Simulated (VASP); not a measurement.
# CsPbBr3: NMR shieldings, part 2 of 5

Wanted: the shieldings and field gradients at the nuclei of CsPbBr3. The cell has space group Pm-3m, a computed entry that need not be the common form of this compound. Left out of this account: 1 further run (NMR: a repeat of the first functional). The start is a computed cell from the Materials Project.

VASP 6.6.1, plane waves and PAW; the level of theory is named at each step.

So far. Step 2 (Relaxation): The forces stay under 1e-4 eV/Å. Step 3 (Ground state): The cell has a gap of 1.69 eV on this mesh. Spin-orbit coupling is left out, which can shift or reorder these edges.

## Step 4: Shielding tensors

This step: chemical shifts by linear response (GIPAW), PBE; plane waves and PAW (Pb_d, Cs_sv, Br) (VASP 6.6.1).

LCHIMAG computes the induced currents by linear response. It needs tightly converged orbitals and a cutoff well above the default; LEFG adds the field gradients at no cost.

The input, INCAR:

```
SYSTEM = CsPbBr3
PREC = Accurate
ENCUT = 340
EDIFF = 1E-09
NELM = 100
ISMEAR = 0
SIGMA = 0.01
LREAL = .FALSE.
ALGO = Normal
GGA = PE
NBANDS = 28
LWAVE = .FALSE.
LCHARG = .FALSE.
KPAR = 2
LCHIMAG = .TRUE.
LEFG = .TRUE.
DQ = 0.001
ICHIBARE = 1
LNMR_SYM_RED = .TRUE.
```

The input, POSCAR:

```
CsPbBr3
1.0
    5.9486308200      0.0000000000      0.0000000000
    0.0000000000      5.9486308200      0.0000000000
    0.0000000000      0.0000000000      5.9486308200
Pb Cs Br
1 1 3
Direct
    0.5000000000      0.5000000000      0.5000000000
    0.0000000000      0.0000000000      0.0000000000
    0.5000000000      0.5000000000      0.0000000000
    0.5000000000      0.0000000000      0.5000000000
    0.0000000000      0.5000000000      0.5000000000
```

The input, KPOINTS:

```
Automatic mesh
0
Gamma
8 8 8
0 0 0
```

The projector-augmented-wave data sets are Pb_d, Cs_sv and Br (PBE family, release 64).

The run is started by

```
$ mpirun -np 2 vasp_std
```

The program printed:

```text
[... set-up lines as in an earlier step ...]
 entering main loop
       N       E                     dE             d eps       ncg     rms          rms(c)
DAV:   1     0.332409318816E+03    0.33241E+03   -0.15048E+04  1984   0.101E+03
DAV:   2     0.186182455974E+02   -0.31379E+03   -0.30566E+03  2520   0.272E+02
DAV:   3    -0.153543145770E+02   -0.33973E+02   -0.33803E+02  2332   0.101E+02
DAV:   4    -0.164759759968E+02   -0.11217E+01   -0.11191E+01  2572   0.253E+01
DAV:   5    -0.165087397098E+02   -0.32764E-01   -0.32745E-01  2488   0.322E+00    0.406E+00
DAV:   6    -0.159260241953E+02    0.58272E+00   -0.99795E-01  2920   0.975E+00    0.236E+00
DAV:   7    -0.158747650636E+02    0.51259E-01   -0.50316E-01  2920   0.383E+00    0.103E+00
DAV:   8    -0.158851018385E+02   -0.10337E-01   -0.61772E-02  2348   0.201E+00    0.181E-01
DAV:   9    -0.158846251583E+02    0.47668E-03   -0.92533E-03  3004   0.748E-01    0.105E-01
DAV:  10    -0.158849606654E+02   -0.33551E-03   -0.97795E-04  2244   0.163E-01    0.438E-02
DAV:  11    -0.158850445163E+02   -0.83851E-04   -0.19207E-04  2336   0.110E-01    0.827E-03
DAV:  12    -0.158850458916E+02   -0.13754E-05   -0.30117E-05  2968   0.482E-02    0.897E-03
DAV:  13    -0.158850454483E+02    0.44336E-06   -0.42736E-06  2792   0.133E-02    0.280E-03
DAV:  14    -0.158850456236E+02   -0.17535E-06   -0.54936E-07  2700   0.591E-03    0.106E-03
DAV:  15    -0.158850456687E+02   -0.45080E-07   -0.24991E-08  2800   0.103E-03    0.648E-04
DAV:  16    -0.158850456820E+02   -0.13346E-07   -0.10704E-08  2800   0.945E-04    0.344E-05
DAV:  17    -0.158850456884E+02   -0.63656E-08   -0.72792E-10  1756   0.137E-04    0.781E-05
DAV:  18    -0.158850456873E+02    0.11205E-08   -0.59904E-11  1396   0.643E-05    0.132E-05
DAV:  19    -0.158850456868E+02    0.45702E-09   -0.40629E-11  1340   0.358E-05
ion   1
     0.0000000    -0.0000000     0.0000000    -0.0000000    -0.0000000     0.0000000
     0.0000688    -0.0000000     0.0000000    -0.0000000    -0.0000000     0.0000000
     0.0000947    -0.0000000     0.0000000    -0.0000000    -0.0000000     0.0000000
     0.0001304    -0.0000000     0.0000000    -0.0000000    -0.0000000     0.0000000
     0.0001796    -0.0000000     0.0000000    -0.0000000    -0.0000000     0.0000000

     0.0000000    -0.0000000    -0.0000000    -0.0000000     0.0000000     0.0000000
     0.0000688    -0.0000000    -0.0000000    -0.0000000     0.0000000     0.0000000
     0.0000947    -0.0000000    -0.0000000    -0.0000000     0.0000000     0.0000000
     0.0001304    -0.0000000    -0.0000000    -0.0000000     0.0000000     0.0000000
     0.0001796    -0.0000000    -0.0000000    -0.0000000     0.0000000     0.0000000

ion   2
     0.0000000     0.0000000     0.0000000     0.0000000    -0.0000000    -0.0000000
     0.0000593     0.0000000     0.0000000     0.0000000    -0.0000000    -0.0000000
     0.0000817     0.0000000     0.0000000     0.0000000    -0.0000000    -0.0000000
     0.0001125     0.0000000     0.0000000     0.0000000    -0.0000000    -0.0000000
     0.0001549     0.0000000     0.0000000     0.0000000    -0.0000000    -0.0000000

     0.0000000     0.0000000     0.0000000     0.0000000    -0.0000000    -0.0000000
     0.0000593     0.0000000     0.0000000     0.0000000    -0.0000000    -0.0000000
     0.0000817     0.0000000     0.0000000     0.0000000    -0.0000000    -0.0000000
     0.0001125     0.0000000     0.0000000     0.0000000    -0.0000000    -0.0000000
     0.0001549     0.0000000     0.0000000     0.0000000    -0.0000000    -0.0000000

ion   3
     0.0000000    -0.0000000     0.0000000    -2.6934202     0.0000000     0.0000000
     0.0000501    -0.0000000     0.0000000    -2.6934202     0.0000000     0.0000000
     0.0000689    -0.0000000     0.0000000    -2.6934202     0.0000000     0.0000000
     0.0000949    -0.0000000     0.0000000    -2.6934201     0.0000000     0.0000000
     0.0001307    -0.0000000     0.0000000    -2.6934201     0.0000000     0.0000000

     0.0000000    -0.0000000     0.0000000  -158.0315233     0.0000000     0.0000000
     0.0000501    -0.0000000     0.0000000  -158.0240488     0.0000000     0.0000000
     0.0000689    -0.0000000     0.0000000  -158.0198798     0.0000000     0.0000000
     0.0000949    -0.0000000     0.0000000  -158.0131349     0.0000000     0.0000000
     0.0001307    -0.0000000     0.0000000  -158.0022756     0.0000000     0.0000000

ion   4
     0.0000000    -0.0000000     0.0000000     1.3467101     0.0000000     2.3325703
     0.0000501    -0.0000000     0.0000000     1.3467101     0.0000000     2.3325703
     0.0000689    -0.0000000     0.0000000     1.3467101     0.0000000     2.3325703
     0.0000949    -0.0000000     0.0000000     1.3467101     0.0000000     2.3325703
     0.0001307    -0.0000000     0.0000000     1.3467100     0.0000000     2.3325702

     0.0000000    -0.0000000     0.0000000    79.0157616     0.0000000   136.8593137
     0.0000501    -0.0000000     0.0000000    79.0120244     0.0000000   136.8528406
     0.0000689    -0.0000000     0.0000000    79.0099399     0.0000000   136.8492302
     0.0000949    -0.0000000     0.0000000    79.0065674     0.0000000   136.8433889
     0.0001307    -0.0000000     0.0000000    79.0011378     0.0000000   136.8339845

ion   5
     0.0000000    -0.0000000    -0.0000000     1.3467101    -0.0000000    -2.3325703
     0.0000501    -0.0000000    -0.0000000     1.3467101    -0.0000000    -2.3325703
     0.0000689    -0.0000000    -0.0000000     1.3467101    -0.0000000    -2.3325703
     0.0000949    -0.0000000    -0.0000000     1.3467101    -0.0000000    -2.3325703
     0.0001307    -0.0000000    -0.0000000     1.3467100    -0.0000000    -2.3325702

     0.0000000     0.0000000    -0.0000000    79.0157616    -0.0000000  -136.8593137
     0.0000501     0.0000000    -0.0000000    79.0120244    -0.0000000  -136.8528406
     0.0000689     0.0000000    -0.0000000    79.0099399    -0.0000000  -136.8492302
     0.0000949     0.0000000    -0.0000000    79.0065674    -0.0000000  -136.8433889
     0.0001307     0.0000000    -0.0000000    79.0011378    -0.0000000  -136.8339845

   1 F= -.15885046E+02 E0= -.15885046E+02  d E =-.168266E-41
DAV:   1    -0.360948459084E+03   -0.36095E+03    0.00000E+00     0   0.000E+00
DAV:   2    -0.360948459084E+03    0.00000E+00    0.00000E+00     0   0.000E+00
BDIR= 1  IDIR= 2  IQ= -1
DAV:   1    -0.721940885052E+03   -0.72194E+03   -0.54697E-02  2336   0.106E+00
DAV:   2    -0.721941115108E+03   -0.23006E-03   -0.23006E-03  2236   0.240E-01
DAV:   3    -0.721941118981E+03   -0.38737E-05   -0.38737E-05  3012   0.422E-02
DAV:   4    -0.721941119033E+03   -0.51429E-07   -0.51443E-07  2432   0.318E-03
[...]
RMM:  13    -0.178388438122E+03   -0.18650E-09   -0.70841E-10  1379   0.763E-05
BDIR= 3  IDIR= 1  IQ=  0
DAV:   1    -0.721896931871E+03   -0.72190E+03   -0.24468E-12  1344   0.287E-05
DAV:   2    -0.721896931871E+03   -0.87653E-10   -0.37371E-12  1328   0.110E-05
       N       E                     dE             d eps       ncg     rms
RMM:   1    -0.166221691454E+03   -0.16622E+03   -0.26877E+02  2663   0.878E+01
RMM:   2    -0.177395252112E+03   -0.11174E+02   -0.34032E+01  3409   0.187E+01
RMM:   3    -0.178287304000E+03   -0.89205E+00   -0.24611E+00  3567   0.448E+00
RMM:   4    -0.178357977800E+03   -0.70674E-01   -0.18291E-01  3569   0.109E+00
RMM:   5    -0.178364289207E+03   -0.63114E-02   -0.16148E-02  3615   0.308E-01
RMM:   6    -0.178364857416E+03   -0.56821E-03   -0.16356E-03  3570   0.801E-02
RMM:   7    -0.178364912758E+03   -0.55342E-04   -0.15568E-04  3612   0.239E-02
RMM:   8    -0.178364918521E+03   -0.57632E-05   -0.14789E-05  3576   0.712E-03
RMM:   9    -0.178364919162E+03   -0.64042E-06   -0.21690E-06  3483   0.234E-03
RMM:  10    -0.178364919248E+03   -0.86517E-07   -0.19338E-07  2920   0.783E-04
RMM:  11    -0.178364919259E+03   -0.10889E-07   -0.40481E-08  2323   0.289E-04
RMM:  12    -0.178364919261E+03   -0.15532E-08   -0.29406E-09  1644   0.121E-04
RMM:  13    -0.178364919261E+03   -0.18224E-09   -0.71471E-10  1274   0.770E-05
BDIR= 3  IDIR= 1  IQ=  1
DAV:   1    -0.721867631866E+03   -0.72187E+03   -0.64827E-02  2264   0.105E+00
DAV:   2    -0.721867866031E+03   -0.23417E-03   -0.23417E-03  2236   0.243E-01
DAV:   3    -0.721867870548E+03   -0.45172E-05   -0.45172E-05  2928   0.435E-02
DAV:   4    -0.721867870615E+03   -0.66341E-07   -0.66372E-07  2476   0.361E-03
DAV:   5    -0.721867870616E+03   -0.13367E-08   -0.13402E-08  2656   0.533E-04
DAV:   6    -0.721867870616E+03   -0.19440E-10   -0.30556E-10  1660   0.806E-05
       N       E                     dE             d eps       ncg     rms
RMM:   1    -0.166225799568E+03   -0.16623E+03   -0.26973E+02  2667   0.879E+01
RMM:   2    -0.177370152931E+03   -0.11144E+02   -0.34109E+01  3418   0.187E+01
RMM:   3    -0.178261464649E+03   -0.89131E+00   -0.24693E+00  3588   0.450E+00
RMM:   4    -0.178332223481E+03   -0.70759E-01   -0.18285E-01  3598   0.109E+00
RMM:   5    -0.178338565095E+03   -0.63416E-02   -0.16410E-02  3666   0.309E-01
RMM:   6    -0.178339142262E+03   -0.57717E-03   -0.16667E-03  3621   0.806E-02
RMM:   7    -0.178339196034E+03   -0.53772E-04   -0.15323E-04  3667   0.237E-02
RMM:   8    -0.178339201425E+03   -0.53913E-05   -0.13098E-05  3621   0.702E-03
RMM:   9    -0.178339202068E+03   -0.64296E-06   -0.23042E-06  3618   0.238E-03
RMM:  10    -0.178339202158E+03   -0.89764E-07   -0.19863E-07  3088   0.792E-04
RMM:  11    -0.178339202169E+03   -0.11250E-07   -0.42018E-08  2423   0.292E-04
RMM:  12    -0.178339202171E+03   -0.16253E-08   -0.31390E-09  1729   0.121E-04
RMM:  13    -0.178339202171E+03   -0.19506E-09   -0.74732E-10  1381   0.766E-05
BDIR= 3  IDIR= 2  IQ= -1
DAV:   1    -0.721940885052E+03   -0.72194E+03   -0.54697E-02  2336   0.106E+00
DAV:   2    -0.721941115108E+03   -0.23006E-03   -0.23006E-03  2236   0.240E-01
DAV:   3    -0.721941118981E+03   -0.38737E-05   -0.38737E-05  3012   0.422E-02
DAV:   4    -0.721941119033E+03   -0.51442E-07   -0.51442E-07  2432   0.318E-03
DAV:   5    -0.721941119034E+03   -0.10270E-08   -0.10056E-08  2620   0.485E-04
DAV:   6    -0.721941119034E+03   -0.34106E-11   -0.16015E-10  1724   0.677E-05
       N       E                     dE             d eps       ncg     rms
RMM:   1    -0.183073736368E+03   -0.18307E+03   -0.36682E+02  2725   0.910E+01
RMM:   2    -0.198019044919E+03   -0.14945E+02   -0.45164E+01  3419   0.195E+01
RMM:   3    -0.199170550123E+03   -0.11515E+01   -0.29486E+00  3587   0.460E+00
RMM:   4    -0.199251938868E+03   -0.81389E-01   -0.18411E-01  3576   0.102E+00
RMM:   5    -0.199258208463E+03   -0.62696E-02   -0.14046E-02  3657   0.280E-01
RMM:   6    -0.199258691879E+03   -0.48342E-03   -0.14235E-03  3595   0.703E-02
RMM:   7    -0.199258729887E+03   -0.38007E-04   -0.94462E-05  3650   0.194E-02
RMM:   8    -0.199258733077E+03   -0.31906E-05   -0.77742E-06  3610   0.557E-03
RMM:   9    -0.199258733477E+03   -0.39950E-06   -0.14482E-06  3559   0.182E-03
RMM:  10    -0.199258733525E+03   -0.48026E-07   -0.11753E-07  2864   0.581E-04
RMM:  11    -0.199258733531E+03   -0.62757E-08   -0.22419E-08  2181   0.217E-04
RMM:  12    -0.199258733532E+03   -0.80956E-09   -0.18767E-09  1582   0.100E-04
BDIR= 3  IDIR= 2  IQ=  0
DAV:   1    -0.721896931871E+03   -0.72190E+03   -0.29277E-12  1344   0.287E-05
DAV:   2    -0.721896931871E+03   -0.93564E-10   -0.46443E-12  1328   0.110E-05
       N       E                     dE             d eps       ncg     rms
RMM:   1    -0.183073391543E+03   -0.18307E+03   -0.36644E+02  2723   0.910E+01
RMM:   2    -0.198049179212E+03   -0.14976E+02   -0.45164E+01  3409   0.194E+01
RMM:   3    -0.199214400679E+03   -0.11652E+01   -0.29954E+00  3556   0.457E+00
RMM:   4    -0.199296058546E+03   -0.81658E-01   -0.18159E-01  3542   0.102E+00
RMM:   5    -0.199302328838E+03   -0.62703E-02   -0.14262E-02  3600   0.282E-01
RMM:   6    -0.199302822409E+03   -0.49357E-03   -0.14392E-03  3533   0.710E-02
RMM:   7    -0.199302862341E+03   -0.39932E-04   -0.10213E-04  3595   0.197E-02
RMM:   8    -0.199302865725E+03   -0.33840E-05   -0.80311E-06  3535   0.564E-03
RMM:   9    -0.199302866133E+03   -0.40800E-06   -0.14378E-06  3400   0.184E-03
RMM:  10    -0.199302866184E+03   -0.51092E-07   -0.11985E-07  2729   0.593E-04
RMM:  11    -0.199302866191E+03   -0.65431E-08   -0.23498E-08  2125   0.222E-04
RMM:  12    -0.199302866192E+03   -0.84358E-09   -0.19114E-09  1496   0.101E-04
BDIR= 3  IDIR= 2  IQ=  1
DAV:   1    -0.721852334977E+03   -0.72185E+03   -0.54815E-02  2332   0.106E+00
DAV:   2    -0.721852564794E+03   -0.22982E-03   -0.22982E-03  2224   0.240E-01
DAV:   3    -0.721852568766E+03   -0.39728E-05   -0.39728E-05  3052   0.427E-02
DAV:   4    -0.721852568813E+03   -0.46410E-07   -0.46390E-07  2412   0.301E-03
DAV:   5    -0.721852568813E+03   -0.55900E-09   -0.56568E-09  2656   0.413E-04
       N       E                     dE             d eps       ncg     rms
RMM:   1    -0.183089933528E+03   -0.18309E+03   -0.36782E+02  2727   0.911E+01
RMM:   2    -0.198080791668E+03   -0.14991E+02   -0.45501E+01  3416   0.194E+01
RMM:   3    -0.199254410747E+03   -0.11736E+01   -0.30375E+00  3589   0.464E+00
RMM:   4    -0.199337035870E+03   -0.82625E-01   -0.18437E-01  3579   0.103E+00
RMM:   5    -0.199343412737E+03   -0.63769E-02   -0.14809E-02  3660   0.288E-01
RMM:   6    -0.199343928953E+03   -0.51622E-03   -0.14881E-03  3591   0.732E-02
RMM:   7    -0.199343970921E+03   -0.41969E-04   -0.10905E-04  3656   0.204E-02
RMM:   8    -0.199343974512E+03   -0.35912E-05   -0.86284E-06  3598   0.585E-03
RMM:   9    -0.199343974951E+03   -0.43884E-06   -0.16355E-06  3565   0.192E-03
RMM:  10    -0.199343975004E+03   -0.52433E-07   -0.12344E-07  2915   0.604E-04
RMM:  11    -0.199343975010E+03   -0.66448E-08   -0.24242E-08  2229   0.224E-04
RMM:  12    -0.199343975011E+03   -0.86354E-09   -0.19826E-09  1600   0.102E-04
       N       E                     dE             d eps       ncg     rms
RLQ:   1    -0.617627923615E+01   -0.61763E+01   -0.47662E+02  2481   0.181E+02
RLQ:   2    -0.635392195273E+01   -0.17764E+00   -0.46698E-01  3390   0.183E+00
RLQ:   3    -0.636746066543E+01   -0.13539E-01   -0.30698E-02  3526   0.373E-01
RLQ:   4    -0.636835946557E+01   -0.89880E-03   -0.20496E-03  3483   0.974E-02
RLQ:   5    -0.636844111783E+01   -0.81652E-04   -0.28299E-04  3462   0.273E-02
RLQ:   6    -0.636844945499E+01   -0.83372E-05   -0.16246E-05  3287   0.745E-03
RLQ:   7    -0.636845014620E+01   -0.69121E-06   -0.24868E-06  3038   0.220E-03
RLQ:   8    -0.636845023634E+01   -0.90139E-07   -0.20296E-07  2662   0.661E-04
RLQ:   9    -0.636845024648E+01   -0.10137E-07   -0.37392E-08  2015   0.227E-04
RLQ:  10    -0.636845024789E+01   -0.14116E-08   -0.29360E-09  1436   0.992E-05
RLQ:  11    -0.636845024806E+01   -0.16608E-09   -0.70542E-10  1148   0.688E-05
```

Run time: 8.6 min. Hardware: 2 MPI ranks of Intel Xeon 6975P-C (Granite Rapids), shared host; peak memory 1.4 GiB.

(Part 2 of 5 ends here.)

[Lines on the potential files, build, host, timing and source positions are cut from VASP's logs without a mark.]

[Logs are printed without paths, hosts, clocks, repeated set-up lines and the standing remarks that a program may print on its own settings, such as how far it seeks lower states.]

[Hosts, paths, dates, database ids (printed as entryN), source tags and the programs' standing remarks are cut or masked in the printed files.]
